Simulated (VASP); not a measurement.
# B9N11 in VASP: further runs, part 2 of 2

VASP 6.6.1.

**5. Single point, PBE+D3(BJ)**

Input file INCAR:

```
SYSTEM = B9N11
ALGO = Fast ; EDIFF = 1E-7
ENCUT = 520 ; GGA = PE
ISIF = 2 ; ISMEAR = -1
IVDW = 12 ; LASPH = .True.
LCHARG = .True. ; LELF = .True.
LREAL = Auto ; LVHAR = .True.
LWAVE = .False. ; NBANDS = 57
NELM = 80 ; PREC = Accurate
SIGMA = 0.02
```

Input file KPOINTS:

```
k-points
0
Gamma
  1 1 1
  0 0 0
```

Input file POSCAR:

```
B9N11
1.0
    7.5300000000      0.0000000000      0.0000000000
   -3.7650000000      6.5211710000      0.0000000000
    0.0000000000      0.0000000000     12.0000000000
B N
9 11
Direct
   -0.0001909803     -0.0012303005      0.0725785000
   -0.0002165550      0.3321164251      0.0734999167
   -0.0001549064      0.6654577836      0.0736425833
    0.3331416711     -0.0012375078      0.0735445833
    0.3331422928      0.3321196454      0.0734760000
    0.3331304257      0.6654757251      0.0739208333
    0.6664661119     -0.0011957975      0.0734964167
    0.6664877955      0.3320990969      0.0737602500
    0.6664676740      0.6654548700      0.0736045000
    0.2219939150      0.1098871660      0.0729452500
    0.2220220370      0.4432167168      0.0738190000
    0.2220330158      0.7765698829      0.0737117500
    0.5553565991      0.1098911530      0.0737048333
    0.5553627966      0.4432294445      0.0737805833
    0.5553732153      0.7765732566      0.0738212500
    0.8887152381      0.1098684577      0.0728280833
    0.8887057713      0.4432375719      0.0737485000
    0.8887119051      0.7765967186      0.0732071667
    0.9707462615      1.0884388709      0.3557564167
    1.0544287367      1.0034800498      0.3494864167
```

Potentials or basis: VASP PAW PBE potentials, release 64 (B, N).

Started as:

```sh
$ cat potpaw_PBE.64/B/POTCAR potpaw_PBE.64/N/POTCAR > POTCAR
$ mpirun -np 1 vasp_gam > vasp.out
```

OUTCAR:

```text
SYSTEM = B9N11
   EDIFF = 1E-7
   ENCUT = 520
   GGA = PE
   ISIF = 2
   ISMEAR = -1
   IVDW = 12
   LASPH = .True.
   LREAL = Auto
   NELM = 80
   PREC = Accurate
 IVDW          = 12

 ion  position               nearest neighbor table
   1  1.000  0.999  0.073-  18 1.45  10 1.45  16 1.45
   2  1.000  0.332  0.073-  17 1.45  11 1.45  16 1.45
   3  1.000  0.665  0.074-  12 1.45  17 1.45  18 1.45
   4  0.333  0.999  0.074-  12 1.45  13 1.45  10 1.45
   5  0.333  0.332  0.073-  11 1.45  14 1.45  10 1.45
   6  0.333  0.665  0.074-  12 1.45  15 1.45  11 1.45
[... 10 lines left out ...]
  17  0.889  0.443  0.074-   2 1.45   8 1.45   3 1.45
  18  0.889  0.777  0.073-   1 1.45   9 1.45   3 1.45
  19  0.971  0.088  0.356-  20 1.10
  20  0.054  0.003  0.349-  19 1.10

  LATTYP: Found a hexagonal cell.
 ALAT       =     7.5300000000
 C/A-ratio  =     1.5936254980

  Lattice vectors:

 A1 = (   7.5300000000,   0.0000000000,   0.0000000000)
 A2 = (  -3.7650000000,   6.5211710000,   0.0000000000)
 A3 = (   0.0000000000,   0.0000000000,  12.0000000000)

Analysis of symmetry for initial positions (statically):
=====================================================================
 Subroutine PRICEL returns:
 Original cell was already a primitive cell.

 Routine SETGRP: Setting up the symmetry group for a
 hexagonal supercell.

 Subroutine GETGRP returns: Found  1 space group operations
 (whereof  1 operations were pure point group operations)
 out of a pool of 24 trial point group operations.

The static configuration has the point symmetry C_1 .

Analysis of symmetry for dynamics (positions and initial velocities):
=====================================================================
 Subroutine PRICEL returns:
 Original cell was already a primitive cell.

 Routine SETGRP: Setting up the symmetry group for a
 hexagonal supercell.

 Subroutine GETGRP returns: Found  1 space group operations
 (whereof  1 operations were pure point group operations)
 out of a pool of 24 trial point group operations.

The dynamic configuration has the point symmetry C_1 .

 Subroutine INISYM returns: Found  1 space group operations
 (whereof  1 operations are pure point group operations),
 and found     1 'primitive' translations

----------------------------------------------------------------------------------------

                                     Primitive cell

  volume of cell :     589.2530

  direct lattice vectors                    reciprocal lattice vectors
     7.530000000  0.000000000  0.000000000     0.132802125  0.076673346  0.000000000
    -3.765000000  6.521171000  0.000000000     0.000000000  0.153346692  0.000000000
     0.000000000  0.000000000 12.000000000     0.000000000  0.000000000  0.083333333

  length of vectors
     7.530000000  7.529999748 12.000000000     0.153346687  0.153346692  0.083333333

  position of ions in fractional coordinates (direct lattice)
     0.999809020  0.998769700  0.072578500
     0.999783445  0.332116425  0.073499917
     0.999845094  0.665457784  0.073642583
     0.333141671  0.998762492  0.073544583
     0.333142293  0.332119645  0.073476000
     0.333130426  0.665475725  0.073920833
[... 12 lines left out ...]
     0.970746261  0.088438871  0.355756417
     0.054428737  0.003480050  0.349486417

  ion indices of the primitive-cell ions
   primitive index   ion index
                 1           1
                 2           2
                 3           3
                 4           4
                 5           5
                 6           6
[... 12 lines left out ...]
                19          19
                20          20

----------------------------------------------------------------------------------------

 KPOINTS: k-points

Automatic generation of k-mesh.
 Grid dimensions read from file:
 generate k-points for:    1    1    1

 Generating k-lattice:

  Cartesian coordinates                     Fractional coordinates (reciprocal lattice)
     0.132802125  0.076673346  0.000000000     1.000000000 -0.000000000  0.000000000
     0.000000000  0.153346692  0.000000000     0.000000000  1.000000000  0.000000000
     0.000000000  0.000000000  0.083333333     0.000000000  0.000000000  1.000000000

  Length of vectors
     0.153346687  0.153346692  0.083333333

  Shift w.r.t. Gamma in fractional coordinates (k-lattice)
     0.000000000  0.000000000  0.000000000

 Subroutine IBZKPT returns following result:
 ===========================================

 Found      1 irreducible k-points:

 Following reciprocal coordinates:
            Coordinates               Weight
  0.000000  0.000000  0.000000      1.000000
   k-points           NKPTS =      1   k-points in BZ     NKDIM =      1   number of bands    NBANDS=     57
   number of dos      NEDOS =    301   number of ions     NIONS =     20
   total plane-waves  NPLWV = 282240
   dimension x,y,z NGX =    56 NGY =   56 NGZ =   90
   dimension x,y,z NGXF=   112 NGYF=  112 NGZF=  180
   ions per type =               9  11
   NGX,Y,Z   is equivalent  to a cutoff of  12.36, 12.36, 12.47 a.u.
   NGXF,Y,Z  is equivalent  to a cutoff of  24.73, 24.73, 24.94 a.u.
 SYSTEM =  B9N11
   PREC   = accura    normal or accurate (medium, high low for compatibility)
   ISTART =      0    job   : 0-new  1-cont  2-samecut
   ICHARG =      2    charge: 1-file 2-atom 10-const
   ISPIN  =      1    spin polarized calculation?
   LNONCOLLINEAR =      F non collinear calculations
   LSORBIT =      F    spin-orbit coupling
   LASPH  =      T    aspherical Exc in radial PAW
   ENCUT  =  520.0 eV  38.22 Ry    6.18 a.u.  14.00 14.00 22.31*2*pi/ulx,y,z
   NELM   =     80;   NELMIN=  2; NELMDL= -5     # of ELM steps
   EDIFF  = 0.1E-06   stopping-criterion for ELM
   LREAL  =      T    real-space projection
   EDIFFG = 0.1E-05   stopping-criterion for IOM
   NSW    =      0    number of steps for IOM
   IBRION =     -1    ionic relax: 0-MD 1-quasi-New 2-CG
   NFREE  =      0    steps in history (QN), initial steepest desc. (CG)
   ISIF   =      2    stress and relaxation
   ISYM   =      2    0-nonsym 1-usesym 2-fastsym
   POTIM  = 0.5000    time-step for ionic-motion
   TEBEG  =    0.0;   TEEND  =   0.0 temperature during run
   PSTRESS=    0.0 pullay stress
   NELECT =      82.0000    total number of electrons
   NUPDOWN=      -1.0000    fix difference up-down
   EMIN   =  10.00;   EMAX   =-10.00  energy-range for DOS
   EFERMI =   0.00;   METHOD = LEGACY
   ISMEAR =    -1;   SIGMA  =   0.02  broadening in eV -4-tet -1-fermi 0-gaus
   EFERMI_NEDOS =   21; number of points for ismear=-14 and -15
   IALGO  =     68    algorithm
   IMIX   =      4    mixing-type and parameters
     AMIX     =   0.40;   BMIX     =  1.00
     AMIX_MAG =   1.60;   BMIX_MAG =  1.00
  volume/ion in A,a.u.               =      29.46       198.82
  Fermi-wavevector in a.u.,A,eV,Ry     =   0.848357  1.603163  9.792252  0.719710
  Thomas-Fermi vector in A             =   1.964008
   LORBIT       =      0    0 simple, 1 ext, 2 COOP (PROOUT), +10 PAW based schemes
   GGA     = PE    functional components
   LHFCALC =     F    Hartree Fock is set to
   AEXX    =    0.0000 exact exchange contribution
   IVDW    =    12    specifies the selected vdW correction
   LEPSILON=     F    determine dielectric tensor
   LRPA    =     F    only Hartree local field effects (RPA)
 non-spin polarized calculation
 RMM-DIIS sequential band-by-band and
  energy-cutoff  :      520.00
  volume of cell :      589.25
 maximum number of plane-waves:      7910
   NGX = 29   NGY = 29   NGZ = 45

 number of electron      81.9999998 magnetization

 Free energy of the ion-electron system (eV)
  ---------------------------------------------------
  ext. energy  EPLUGINS =         0.00000000
  ---------------------------------------------------
  free energy    TOTEN  =      -174.13514594 eV

  energy without entropy =     -174.13514594  energy(sigma->0) =     -174.13514594

 E-fermi :  -2.7691     XC(G=0):  -4.0837

 val. band max:       -3.2858401257   @ k =   0.0000   0.0000   0.0000
 cond. band min:       0.4831737725   @ k =   0.0000   0.0000   0.0000
 fundamental gap:      3.7690138982
 Fermi energy:        -2.7690929036

 k-point     1 :       0.0000    0.0000    0.0000
  band No.  band energies     occupation
      1     -25.8452      2.00000
      2     -20.9245      2.00000
      3     -18.9927      2.00000
      4     -18.9917      2.00000
      5     -18.9900      2.00000
      6     -18.9866      2.00000
[... 45 lines left out ...]
     52       3.7260      0.00000
     53       3.7345      0.00000
 [bands above 53 left out]

------------------------ aborting loop because EDIFF is reached ----------------------------------------

 Edisp (eV)   -1.52208

 E8    (eV) :    -0.4764

  FORCE on cell =-STRESS in cart. coord.  units (eV):
  Direction    XX          YY          ZZ          XY          YZ          ZX
  --------------------------------------------------------------------------------------
  -------------------------------------------------------------------------------------
  Total       0.53906    -0.39458    -0.25212    -0.81891     0.06938    -0.11038
  in kB       1.46569    -1.07286    -0.68551    -2.22661     0.18864    -0.30011
  external pressure =       -0.10 kB  Pullay stress =        0.00 kB

 VOLUME and BASIS-vectors are now :
 -----------------------------------------------------------------------------
  energy-cutoff  :      520.00
  volume of cell :      589.25
      direct lattice vectors                 reciprocal lattice vectors
     7.530000000  0.000000000  0.000000000     0.132802125  0.076673346  0.000000000
    -3.765000000  6.521171000  0.000000000     0.000000000  0.153346692  0.000000000
     0.000000000  0.000000000 12.000000000     0.000000000  0.000000000  0.083333333

 POSITION                                       TOTAL-FORCE (eV/Angst)
 -----------------------------------------------------------------------------------
      3.76819      6.51315      0.87094        -0.001602      0.001487     -0.003318
      6.27795      2.16579      0.88200        -0.001374      0.003819     -0.002120
      5.02338      4.33956      0.88371         0.002539     -0.003089      0.002069
     -1.25178      6.51310      0.88253         0.002374     -0.003458      0.000798
      1.25813      2.16581      0.88171         0.001263      0.002650     -0.001094
      0.00296      4.33968      0.88705        -0.000464     -0.000074      0.001453
[... 12 lines left out ...]
      6.97675      0.57673      4.26908        -1.499775      0.876388      0.117531
      0.39675      0.02269      4.19384         1.501733     -0.876292     -0.115613
 -----------------------------------------------------------------------------------
    total drift:                                0.004025     -0.006972      0.003998

  FREE ENERGIE OF THE ION-ELECTRON SYSTEM (eV)
  ---------------------------------------------------
  free  energy   TOTEN  =      -175.6572276390 eV

  energy  without entropy=     -175.6572276390  energy(sigma->0) =     -175.65722764
```

Run time: 3 min. Hardware: 1 thread of AMD EPYC, shared host; peak memory 0.55 GiB.

What came out:

- Free energy: -175.6572 eV
- Largest force: 1.743 eV/Å
- Band gap on the k mesh: 3.77 eV, direct
- Dispersion energy per atom: -0.076 eV

Forces in eV/Å, atoms in the order of the input:
```
B   -0.002  0.001 -0.003
B   -0.001  0.004 -0.002
B    0.003 -0.003  0.002
B    0.002 -0.003  0.001
B    0.001  0.003 -0.001
B    0.000  0.000  0.001
B   -0.002 -0.001 -0.001
B    0.001  0.000  0.000
B    0.000 -0.004  0.001
N   -0.002  0.003 -0.004
N    0.000 -0.003  0.002
N   -0.001  0.002 -0.001
N    0.001  0.001  0.003
N   -0.002  0.000  0.002
N    0.001  0.001  0.001
N    0.002  0.000 -0.002
N    0.000 -0.002  0.002
N   -0.003  0.001 -0.003
N   -1.500  0.876  0.118
N    1.502 -0.876 -0.116
```

Levels at points of the mesh, in eV from the valence-band top:
```
           k point  band 38  band 39  band 40  band 41  band 42  band 43  band 44  band 45
(0.00, 0.00, 0.00)    -1.35    -1.35     0.00     0.00     3.77     3.79     4.62     4.63
```

Caveat: the standard files for N, O and F lose accuracy on very short bonds.
